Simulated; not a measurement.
Two free-standing sheets computed with a PAW code: TiS₂ (1T monolayer, relaxed with r2SCAN, a = 3.425 Å); Zr₂CO₂ (MXene monolayer, relaxed with r2SCAN, a = 3.301 Å). Levels count from the vacuum; they are Kohn-Sham or hybrid levels of free sheets, without interface dipoles, strain from stacking or quasiparticle shifts. All cells are spin-unpolarised, without nuclear motion, and some may be hypothetical.

| level | TiS₂ valence top (eV) | TiS₂ conduction bottom (eV) | Zr₂CO₂ valence top (eV) | Zr₂CO₂ conduction bottom (eV) |
| --- | --- | --- | --- | --- |
| r2SCAN | -6.12 | -5.77 | -5.42 | -4.18 |
| HSE06 | -6.35 | -5.51 | -5.73 | -4.04 |
| PBE0 | -6.67 | -5.17 | -6.07 | -3.70 |

Problem. Work out the band offsets of the pair with HSE06.

Solution. Valence offset: -5.73 − (-6.35) = 0.62 eV, with Zr₂CO₂ on top. Conduction offset: |-5.51 − (-4.04)| = 1.47 eV, with TiS₂ lower.

Problem. Which type of alignment is that, and where do carriers collect?

Solution. Type II: holes collect in Zr₂CO₂ and electrons in TiS₂, across an interlayer gap of -5.51 − (-5.73) = 0.22 eV. The levels disagree: r2SCAN type III, HSE06 type II, PBE0 type II.

Problem. What is the lattice mismatch?

Solution. (3.301 − 3.425)/3.425 = -3.6 %, so a stack forms a moiré pattern or strains both layers.

Problem. Do the edges of Zr₂CO₂ straddle the water redox levels at pH 0, −4.44 and −5.67 eV?

Solution. The conduction bottom, -4.04 eV, lies 0.40 eV above H⁺/H₂, and the valence top, -5.73 eV, 0.06 eV below O₂/H₂O: too close to call, since an edge lies within 0.15 eV of a redox level.

The meshes of the hybrids are coarse, so their gaps aren't converged to the digits shown.

For some runs the program warns that the potential is rough where the density is thin, which bears on empty states near the vacuum.

Cost: 12 timed runs behind this (inputs of 3 to 5 atoms) needed 3.7 to 93 s of wall time each (median 20 s), on 2 to 4 threads of AMD EPYC 7R13 (Zen 3) or Arm Neoverse V2, plus one NVIDIA H100 GPU for 4 of the runs. Among them: PBE band structure (2 runs), 3.7 to 4.5 s each on 2 to 4 threads; HSE06 single point (2 runs), 27 to 93 s each on 2 to 4 threads, plus one NVIDIA H100 GPU for one of the runs. Each time covers all that its run computed. The hosts were shared, and the program was a development build.
